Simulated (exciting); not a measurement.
# InTe2 (P-3m1) in exciting: reference runs

Aim: a first look at InTe2 with PBE, on the cell as given.

All numbers are computed with exciting sodium; they aren't measurements. Logs are shortened: lines on timing, memory, paths and dates and some standing lists are left out, and cuts for length are marked.

## (1) The structure

It takes space group P-3m1 (No. 164, trigonal). The conventional cell has a = 4.029 Å, b = 4.029 Å, c = 6.392 Å, α = 90.00°, β = 90.00°, γ = 120.00°. In (site symmetry -3m) has 6 Te at 2.83 Å as nearest neighbours. Around Te (site symmetry 3m) lie 3 In at 2.83 Å.

The cell was built by a generator and needn't be a form met in nature.

## (2) Single point, PBE

input.xml

```xml
<input>
  <title>InTe2</title>
  <structure speciespath="./" tshift="false">
    <crystal scale="1">
      <basevect>7.612950042058 0.000000000000 0.000000000000</basevect>
      <basevect>-3.806475011580 6.593008141916 0.000000000000</basevect>
      <basevect>0.000000000000 0.000000000000 12.079669566821</basevect>
    </crystal>
    <species speciesfile="In.xml" rmt="2.3">
      <atom coord="0.000000000000 0.000000000000 0.000000000000"/>
    </species>
    <species speciesfile="Te.xml" rmt="2.3">
      <atom coord="0.666666670000 0.333333330000 0.748648110000"/>
      <atom coord="0.333333330000 0.666666670000 0.251351890000"/>
    </species>
  </structure>
  <groundstate do="fromscratch" ngridk="8 8 4" rgkmax="9" gmaxvr="14" lmaxapw="10" lmaxmat="10" lmaxvr="8" xctype="GGA_PBE" stype="Fermi Dirac" swidth="0.00183747" nempty="12" ValenceRelativity="iora*" epsengy="1e-05" epspot="1e-05" maxscl="60" tforce="true" outputlevel="normal"/>
  <properties>
    <chargedensityplot>
      <plot3d>
        <box grid="21 21 32">
          <origin coord="0 0 0"/>
          <point coord="1 0 0"/>
          <point coord="0 1 0"/>
          <point coord="0 0 1"/>
        </box>
      </plot3d>
    </chargedensityplot>
    <elfplot>
      <plot3d>
        <box grid="21 21 32">
          <origin coord="0 0 0"/>
          <point coord="1 0 0"/>
          <point coord="0 1 0"/>
          <point coord="0 0 1"/>
        </box>
      </plot3d>
    </elfplot>
    <exccplot>
      <plot3d>
        <box grid="21 21 32">
          <origin coord="0 0 0"/>
          <point coord="1 0 0"/>
          <point coord="0 1 0"/>
          <point coord="0 0 1"/>
        </box>
      </plot3d>
    </exccplot>
  </properties>
</input>
```

Potentials or basis: all-electron LAPW+lo, shipped species files, valence relativity iora*.

Run with:

```bash
> OMP_NUM_THREADS=1 exciting_smp
```

INFO.OUT:

```text
================================================================================
EXCITING SODIUM started
[... 10 lines left out ...]

 Lattice vectors (cartesian) :
      7.6129500421      0.0000000000      0.0000000000
     -3.8064750116      6.5930081419      0.0000000000
      0.0000000000      0.0000000000     12.0796695668

 Reciprocal lattice vectors (cartesian) :
      0.8253285878      0.4765036806     -0.0000000000
      0.0000000000      0.9530073635      0.0000000000
      0.0000000000     -0.0000000000      0.5201454620

 Unit cell volume                           :     606.3056934824
 Brillouin zone volume                      :       0.4091174075

 Species :    1 (In)
     parameters loaded from                 :    In.xml
     name                                   :    indium
     nuclear charge                         :     -49.00000000
     electronic charge                      :      49.00000000
     atomic mass                            :  209300.41010000
     muffin-tin radius                      :       2.30000000
     # of radial points in muffin-tin       :     400

     atomic positions (lattice) :
       1 :   0.00000000  0.00000000  0.00000000

 Species :    2 (Te)
     parameters loaded from                 :    Te.xml
     name                                   :    tellurium
     nuclear charge                         :     -52.00000000
     electronic charge                      :      52.00000000
     atomic mass                            :  232600.57070000
     muffin-tin radius                      :       2.30000000
     # of radial points in muffin-tin       :     400

     atomic positions (lattice) :
       1 :   0.66666667  0.33333333  0.74864811
       2 :   0.33333333  0.66666667  0.25135189

 Total number of atoms per unit cell        :       3

 Spin treatment                             :    spin-unpolarised

 Number of Bravais lattice symmetries       :      24
 Number of crystal symmetries               :      12

 k-point grid                               :       8    8    4
 Total number of k-points                   :      35
 k-point set is reduced with crystal symmetries

 R^MT_min * |G+k|_max (rgkmax)              :       9.00000000
 Species with R^MT_min                      :       1 (In)
 Maximum |G+k| for APW functions            :       3.91304348
 Maximum |G| for potential and density      :      14.00000000

 G-vector grid sizes                        :      36    36    54
 Total number of G-vectors                  :   28109

 Maximum angular momentum used for
     APW functions                          :      10
     computing H and O matrix elements      :      10
     potential and density                  :       8
     inner part of muffin-tin               :       2

 Total nuclear charge                       :    -153.00000000
 Total electronic charge                    :     153.00000000
 Total core charge                          :     102.00000000
 Total valence charge                       :      51.00000000

 Number of empty states                     :      12
 Total number of valence states             :      38

 Maximum Hamiltonian size                   :     685
 Maximum number of plane-waves              :     640
 Total number of local-orbitals             :      45

 Exchange-correlation type                  :      20
     Perdew-Burke-Ernzerhof, Phys. Rev. Lett. 77, 3865 (1996)
     Generalised gradient approximation (GGA)

[... 20 lines left out ...]
+ SCF iteration number :    1                                                  +
++++++++++++++++++++++++++++++++++++++++++++++++++++++++++++++++++++++++++++++++
 Total energy                               :    -19474.58214101
 _______________________________________________________________
 Fermi energy                               :         0.20891570
 Kinetic energy                             :     20559.63558124
 Coulomb energy                             :    -39521.79486891
 Exchange energy                            :      -504.13834746
 Correlation energy                         :        -8.28450588
[... 400 lines left out ...]
 RMS change in effective potential (target) :  0.160548E-07  ( 0.100000E-04)
 Absolute change in total energy   (target) :  0.994586E-05  ( 0.100000E-04)
 Charge distance                   (target) :  0.498249E-08  ( 0.100000E-04)
 Abs. change in max-nonIBS-force   (target) :  0.157195E-06  ( 0.500000E-04)

++++++++++++++++++++++++++++++++++++++++++++++++++++++++++++++++++++++++++++++++
| Convergency criteria checked for the last 2 iterations                       +
| Convergence targets achieved. Performing final SCF iteration                 +
++++++++++++++++++++++++++++++++++++++++++++++++++++++++++++++++++++++++++++++++
 Total energy                               :    -19477.07067645
 _______________________________________________________________
 Fermi energy                               :         0.20574302
 Kinetic energy                             :     20556.84461513
 Coulomb energy                             :    -39521.44930340
 Exchange energy                            :      -504.18030846
 Correlation energy                         :        -8.28567973

 DOS at Fermi energy (states/Ha/cell)       :        73.64214518

 Electron charges :
     core                                   :       102.00000000
     core leakage                           :         0.00494801
     valence                                :        51.00000000
     interstitial                           :         8.21998166
     charge in muffin-tin spheres :
                  atom     1    In          :        46.70961705
                  atom     2    Te          :        49.03520064
                  atom     3    Te          :        49.03520064
     total charge in muffin-tins            :       144.78001834
     total charge                           :       153.00000000

++++++++++++++++++++++++++++++++++++++++++++++++++++++++++++++++++++++++++++++++
+ Self-consistent loop stopped                                                 +
++++++++++++++++++++++++++++++++++++++++++++++++++++++++++++++++++++++++++++++++
 STATE.OUT is written

--------------------------------------------------------------------------------
- Writing atomic positions and forces                                          -
--------------------------------------------------------------------------------

 Atomic positions (lattice) :
 atom     1  In  :     0.00000000    0.00000000    0.00000000
 atom     2  Te  :     0.66666667    0.33333333    0.74864811
 atom     3  Te  :     0.33333333    0.66666667    0.25135189

 Total atomic forces including IBS (cartesian) :
 atom     1  In  :    -0.00000000    0.00000000   -0.00000000
 atom     2  Te  :    -0.00000000    0.00000000   -0.03347295
 atom     3  Te  :     0.00000000   -0.00000000    0.03347295

 Atomic force components including IBS (cartesian) :
 atom     1  In  :     0.00000000   -0.00000000   -0.00000000   HF force
                 :     0.00000000    0.00000000   -0.00000000   core correction
                 :    -0.00000000    0.00000000   -0.00000000   IBS correction
 atom     2  Te  :    -0.00000000    0.00000000   -0.08382281   HF force
                 :     0.00000000    0.00000000    0.21653332   core correction
                 :    -0.00000000    0.00000000   -0.16618347   IBS correction
 atom     3  Te  :     0.00000000   -0.00000000    0.08382281   HF force
                 :    -0.00000000   -0.00000000   -0.21653332   core correction
                 :     0.00000000   -0.00000000    0.16618347   IBS correction

********************************************************************************
[... 7 lines left out ...]
| EXCITING SODIUM stopped                                                      =
================================================================================
```

stdout:

```text
Info(rhoplot):
 3D density plot written to RHO3D.xml

Info(potplot):
 3D Coulomb potential plot written to VCL3D.xml
 3D exchange-correlation potential plot written to VXC3D.xml

Info(elfplot): 3D ELF plot written to ELF3D.xml
```

Wall time 8.2 min (1 thread of Arm Neoverse V1, shared host); peak memory 0.19 GiB.

What came out:

| Property | Result |
| --- | --- |
| Free energy | -529998.1160 eV |
| Largest force | 1.721 eV/Å |
| Band gap on the k mesh | none (metal or under the smearing width) |
| All electrons inside the program's atomic spheres | In 46.71; Te 49.04 (radii In 2.3, Te 2.3 bohr) |

Forces on the atoms (eV/Å):
```
In   0.000  0.000  0.000
Te   0.000  0.000 -1.721
Te   0.000  0.000  1.721
```

Levels at points of the mesh, in eV from the Fermi level:
| k point | band 22 | band 23 | band 24 | band 25 | band 26 | band 27 | band 28 | band 29 | band 30 | band 31 |
| --- | --- | --- | --- | --- | --- | --- | --- | --- | --- | --- |
| (0.00, 0.00, 0.00) | -0.17 | -0.17 | 0.01 | 0.01 | 0.53 | 2.31 | 3.35 | 4.77 | 4.77 | 7.39 |
| (0.50, 0.00, 0.00) | -4.00 | -2.84 | -2.30 | -1.22 | 0.16 | 1.56 | 3.97 | 4.77 | 5.26 | 7.72 |
| (0.00, 0.00, 0.50) | -2.13 | -0.33 | -0.33 | 0.27 | 0.27 | 3.42 | 3.49 | 4.37 | 4.37 | 6.99 |
| (0.50, 0.00, 0.50) | -4.66 | -2.03 | -1.48 | -0.63 | -0.46 | 1.30 | 4.12 | 4.36 | 5.18 | 6.65 |

Caveat: the log's total energy holds no entropy term; the free energy is that total less TS from the occupations; forces of over 1 eV/Å show positions far from the minimum, so gaps and moduli don't describe the material at rest.
